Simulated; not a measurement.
These are results of an electronic-structure code, DFT PBE, scalar-relativistic, plane waves, PAW, not measurements. Settings: cutoff 420 eV, Γ-centred meshes spaced at most about 0.3 Å⁻¹, and about 0.25 Å⁻¹ or finer for metals (2π included), Gaussian smearing. Spin is collinear in cells that carry moments; the others ran without spin or lost their moments.

All energies are static (0 K, no zero-point motion).

Compare these two cells of RuRhC4N4, each relaxed at this level.

1. (parallel moments up to 1.0 μB, with smaller opposite ones on Ru)

```
CELL_PARAMETERS angstrom
5.88712 0.00000 0.00000
0.00000 5.88712 0.00000
0.00000 0.00000 5.88712
ATOMIC_POSITIONS crystal
Rh 0.50000 0.50000 0.50000
C 0.18844 0.18844 0.18844
C 0.18844 0.81156 0.81156
C 0.81156 0.18844 0.81156
C 0.81156 0.81156 0.18844
Ru 0.00000 0.00000 0.00000
N 0.30505 0.30505 0.30505
N 0.30505 0.69495 0.69495
N 0.69495 0.30505 0.69495
N 0.69495 0.69495 0.30505
```

2. (no moments)

```
CELL_PARAMETERS angstrom
5.80525 0.00000 0.00000
0.00000 5.80525 0.00000
0.00000 0.00000 5.80525
ATOMIC_POSITIONS crystal
Ru 0.50000 0.50000 0.50000
Rh 0.00000 0.00000 0.00000
C 0.19188 0.19188 0.19188
C 0.19188 0.80812 0.80812
C 0.80812 0.19188 0.80812
C 0.80812 0.80812 0.19188
N 0.31117 0.31117 0.31117
N 0.31117 0.68883 0.68883
N 0.68883 0.31117 0.68883
N 0.68883 0.68883 0.31117
```

Question: Which arrangement of the elements on these sites is preferred, and by what margin?

Answer: Cell 2 is lower, by 12 meV/atom. The two share one framework of sites and differ in which element sits where. Cell 1 has space group P-43m (No. 215), 20.4 Å³/atom and no gap on its mesh; cell 2 has space group P-43m (No. 215), 19.6 Å³/atom and no gap. The shortest distance is 1.19 Å (C–N) in cell 1 and 1.20 Å (C–N) in cell 2. Their magnetic states differ too. The denser one is the lower, and pressure would at first widen the difference. Even the lower one lies +0.73 eV/atom against the reference forms of the elements (uncorrected), so neither is stable at this level. In cell 1, around Rh lie 4 N at 1.99 Å; around C lie 1 N at 1.19 Å and 1 Ru at 1.92 Å; Ru is surrounded by 4 C at 1.92 Å; around N lie 1 C at 1.19 Å and 1 Rh at 1.99 Å. In cell 2, Ru has 4 N at 1.90 Å; around Rh lie 4 C at 1.93 Å; C has 1 N at 1.20 Å and 1 Rh at 1.93 Å; N is surrounded by 1 C at 1.20 Å and 1 Ru at 1.90 Å. Both come from invented guesses.

The k mesh leaves some 4 meV/atom of noise in the energy of each metallic cell. The magnetic state reached may not be the lowest. Cells relaxed within their symmetry can be saddle points.
